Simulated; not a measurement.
Input

```yaml
crystal:
  lattice:
    - [2.7740467412, 0.0, 0.0]
    - [-1.3870233706, 2.4023949491, 0.0]
    - [0.0, 0.0, 9.0600366567]
  atoms:
    - { symbol: Pt, position: [0.0, 0.0, 0.0] }
    - { symbol: Pt, position: [0.0, 0.0, 0.5] }
    - { symbol: Pt, position: [0.3333333333, 0.6666666667, 0.25] }
    - { symbol: Pt, position: [0.6666666667, 0.3333333333, 0.75] }
hamiltonian:
  xc: r2scan
  pseudopotentials:
    kind: paw
    paw:
      Pt: "pseudopotentials/Pt.paw"
basis:
  ecutwfc: 500
  fft_grid_basis: typed
kpoints:
  mp_grid: { grid: [13, 13, 4], shift: [0, 0, 0] }
magnetization:
  spin_polarized: false
scf:
  occupations: { method: fermi_dirac, width: 0.1 }
relax:
  max_steps: 60
  f_tol: 0.01
  cell: {}
```

Terminal output

```
Engine: dft, x86_64-unknown-linux-gnu
Pseudopotentials: kind: paw
Pseudopotential: Pt, paw, valence charge 18, recommended cutoff 500 eV (meta_gga) 
Functional definition: r2SCAN
  parameter k0 = 0.174
  parameter k1 = 0.065
  parameter a1 = 4.9479
  exchange = r2scan_x(k0 = k0, k1 = k1, a1 = a1)
  correlation = r2scan_c
Crystal: 4 atoms, lattice volume = 60.379 Å³
Basis set: ecut = 500 eV, 1533 PW (Γ), exchange–correlation on 96×96×288 points (64 copies of the dense FFT grid, shifted against one another)
Bands: 44, of which v1, the nominal top of the filled ones, is band 36 counted from 1 (35 counted from 0)
Symmetry: 24 space group operations
Space group: P63/mmc (ITA 194), of the structure as read, at distance tolerance 3.9e-5 Å
k-points: 63 of 676
Non-local potential: Pt, projectors of the file, l = 0: 3, l = 1: 2, l = 2: 2, l = 3: 1
PAW form: soft (Blöchl's): semilocal exchange-correlation on the pseudo side does not see the compensation charge
PAW frozen core: Pt, regenerated for the run's functional (the file was generated under x = pbe(κ = 0.804, μ = 0.2195149727645171), c = pbe(β = 0.06672455060314922))
PAW one-centre angular grid: Pt, 590 points (default); XC on 160 Gauss nodes
Initial density: superposition of atomic densities (neutral atoms: chi_scale 0, normalization atom), corrected by the library's trained network
Initial wavefunctions: pseudopotential atomic-orbital guess
Functional: x = r2scan, c = r2scan; τ floored in thin density (d = 2e-4 eV/Å³)
SCF iter   1: F=—  HF=-50147.069693 eV  |F-HF|=—  |Δ(HF+E_count)|=         —  Δρ=1.41e-2  dr2=8.76e-2  dr2_τ=4.15e-2  ethr=1.77e-3  ⟨swp⟩=6.3  Hψ=10159  notcnv=0  defer=10
SCF iter   2: F=—  HF=-50147.085463 eV  |F-HF|=—  |Δ(HF+E_count)|=   1.58e-2  Δρ=6.82e-3  dr2=1.67e-2  dr2_τ=2.91e-3  ethr=1.22e-4  ⟨swp⟩=2.1  Hψ=4528  notcnv=0  defer=45
SCF iter   3: F=—  HF=-50147.086843 eV  |F-HF|=—  |Δ(HF+E_count)|=   1.38e-3  Δρ=2.78e-3  dr2=6.03e-3  dr2_τ=1.04e-3  ethr=2.31e-5  ⟨swp⟩=2.0  Hψ=3840  notcnv=0  defer=45
SCF iter   4: F=—  HF=-50147.086885 eV  |F-HF|=—  |Δ(HF+E_count)|=   4.15e-5  Δρ=1.10e-3  dr2=5.83e-4  dr2_τ=7.74e-5  ethr=8.38e-6  ⟨swp⟩=1.0  Hψ=2697  notcnv=0  defer=45
SCF iter   5: F=—  HF=-50147.087074 eV  |F-HF|=—  |Δ(HF+E_count)|=   1.89e-4  Δρ=2.98e-4  dr2=3.66e-5  dr2_τ=2.59e-6  ethr=8.10e-7  ⟨swp⟩=2.3  Hψ=3954  notcnv=0  defer=45
SCF iter   6: F=—  HF=-50147.087131 eV  |F-HF|=—  |Δ(HF+E_count)|=   5.67e-5  Δρ=8.42e-5  dr2=4.00e-6  dr2_τ=2.27e-7  ethr=5.09e-8  ⟨swp⟩=2.3  Hψ=4451  notcnv=0  defer=45
SCF iter   7: F=-50147.087136 eV  HF=-50147.087136 eV  |F-HF|=1.40e-7  |Δ(HF+E_count)|=   5.27e-6  Δρ=1.55e-5  dr2=8.08e-8  dr2_τ=2.31e-8  ethr=1.39e-10  ⟨swp⟩=3.0  Hψ=11711  notcnv=0
...
iter 1 solved again at ethr=3.00e-8 eV; its pass at ethr=3.10e-3 eV (dr2=2.16e-5 eV) is discarded
SCF iter   1: F=—  HF=-50147.114891 eV  |F-HF|=—  |Δ(HF+E_count)|=         —  Δρ=1.65e-6  dr2=2.38e-9  dr2_τ=3.84e-10  ethr=3.00e-8  ⟨swp⟩=4.6  Hψ=18244  notcnv=0
SCF iter   2: F=—  HF=-50147.114893 eV  |F-HF|=—  |Δ(HF+E_count)|=   2.05e-6  Δρ=9.00e-7  dr2=5.51e-10  dr2_τ=1.72e-10  ethr=3.31e-12  ⟨swp⟩=2.7  Hψ=5419  notcnv=0
SCF iter   3: F=—  HF=-50147.114893 eV  |F-HF|=—  |Δ(HF+E_count)|=  7.28e-12  Δρ=5.02e-7  dr2=1.10e-10  dr2_τ=1.16e-11  ethr=1.00e-12  ⟨swp⟩=1.0  Hψ=2772  notcnv=0
SCF iter   4: F=-50147.114893 eV  HF=-50147.114893 eV  |F-HF|=1.46e-11  |Δ(HF+E_count)|=  3.64e-11  Δρ=1.47e-7  dr2=7.10e-12  dr2_τ=3.01e-12  ethr=1.00e-12  ⟨swp⟩=4.0  Hψ=8848  notcnv=0
SCF 8 converged in 4 iterations: F = -50147.114893 eV  dr2 = 7.10e-12
relax step   8: F+E_penalty+E_count = -50147.11489346 eV  Δ(F+E_penalty+E_count) = -1.863e-9 eV  max|allowed force component| = 1.110e-16 eV/Å  Δτ_max = 0.0000 Å  P = -0.001 GPa  Ω = 61.438 Å³  stress off target by 7.22e-4 GPa  SCF on the basis re-selected at this cell (its energy is not comparable with the rows above)  (4 SCF iters)
basis re-selected at this cell: Δ(F+E_penalty+E_count) = -1.863e-9 eV, ΔP = -0.000 GPa vs the last step (what re-selecting the basis moved, of the pressure what is left beyond the Pulay correction that the steps carried, after the strain that the cell walked since its last selection, with what the two solves' SCF thresholds leave and, on support functions, any second-order correction that the steps lacked; it is no measure of the basis error at this ecutwfc). This SCF's stress stands 7.22e-4 GPa from its target on what of the cell is left free (relax.cell.stress_tol is 5.00e-2 GPa) and its largest allowed force component is 1.11e-16 eV/Å (relax.f_tol is 1.00e-2 eV/Å): within both
SCF converged after 4 iterations
Free energy (F): -50147.114893 eV
Harris-Foulkes:  -50147.114893 eV  (|F-HF|=1.46e-11)
Internal energy: -50146.893714 eV  (E = F + TS)
E sigma→0 (E₀):  -50147.004304 eV
Entropy (-TS):   -0.221180 eV (-55.295 meV/atom)
Fermi energy:    22.576169 eV
--- Per-component energies (eV) ---
  E_band       = -621.685662
  E_kinetic    = 2551.393155
  E_local      = -5963.261489  (includes V_loc(G=0)·N_el)
  E_nonlocal   = 808.442889
  E_hartree    = 2218.177330
  E_xc         = -1000.513978
  E_vxc        = -1350.194729  (∫ρ·V_xc dr)
  E_paw        = -37919.580574  (= ΣΔE_a)
  E_vpaw       = -1190.680774  (= ΣTr[D̂ρ^β])
  E_aug_tail   = 0.000610  (compensation charges beyond the density's cutoff)
  E_vtau       = 86.260129  (kinetic-family band-sum trace: ∫τ·v_τ [+ j·A + Jᵃ·Aᵃ] dr)
  E_ewald      = -10840.625678
  E_core_change = -0.925978  (= ΣΔE_core)
  E_smearing   = -0.221180  (= −TS)
  E_closure    = -0.000000  (closes the sum)
  Σ components = -50147.114893   (vs F -50147.114893, Δ=0.00e0)
--- Forces (eV/Å), atoms counted from 1 ---
  atom   1  Pt     0.00000000    -0.00000000    -0.00000000
  atom   2  Pt    -0.00000000     0.00000000     0.00000000
  atom   3  Pt     0.00000000    -0.00000000     0.00000000
  atom   4  Pt     0.00000000     0.00000000     0.00000000
  max |Σ_I F_I| component: 2.78e-17 eV/Å
--- Stress (GPa, compression-positive) ---
       -0.000575      -0.000000       0.000000
       -0.000000      -0.000575       0.000000
        0.000000       0.000000      -0.000722
  P = ⅓ Tr σ = -0.0006 GPa (-0.006 kbar)
--- Relaxed structure (6 steps of the walk, 5 accepted, 2 SCFs on fresh bases) ---
  F+E_penalty+E_count = -50147.11489346 eV   max|allowed force component| = 1.110e-16 eV/Å   (the final SCF, on the basis selected at the relaxed cell)
  cell:  # Å, volume = 61.4381 Å³
    - [2.764775883567708, 0.0, 0.0]
    - [-1.382387941783854, 2.3943661509402028, 0.0]
    - [0.0, 0.0, 9.280836000115976]
  atoms:
    - { symbol: Pt, position: [-2.8605981056461026e-34, -9.770363197648685e-35, 3.542903149593383e-36] }
    - { symbol: Pt, position: [-2.6589812870334355e-34, -3.4238024880649357e-35, 0.5] }
    - { symbol: Pt, position: [0.3333333333333333, 0.6666666666666667, 0.25] }
    - { symbol: Pt, position: [0.6666666666666667, 0.3333333333333333, 0.75] }
```

Launched by

```sh
dft run input.yaml --threads 1 --pin off --max-ram 3584MiB --backend cpu --events-out ev --progress --plain --runs-dir out
```

On 1 thread of Intel(R) Xeon(R) Platinum 8259CL CPU @ 2.50GHz (Skylake/Cascade Lake) (shared host) this took about 150 s of wall time and 140 s of CPU time.
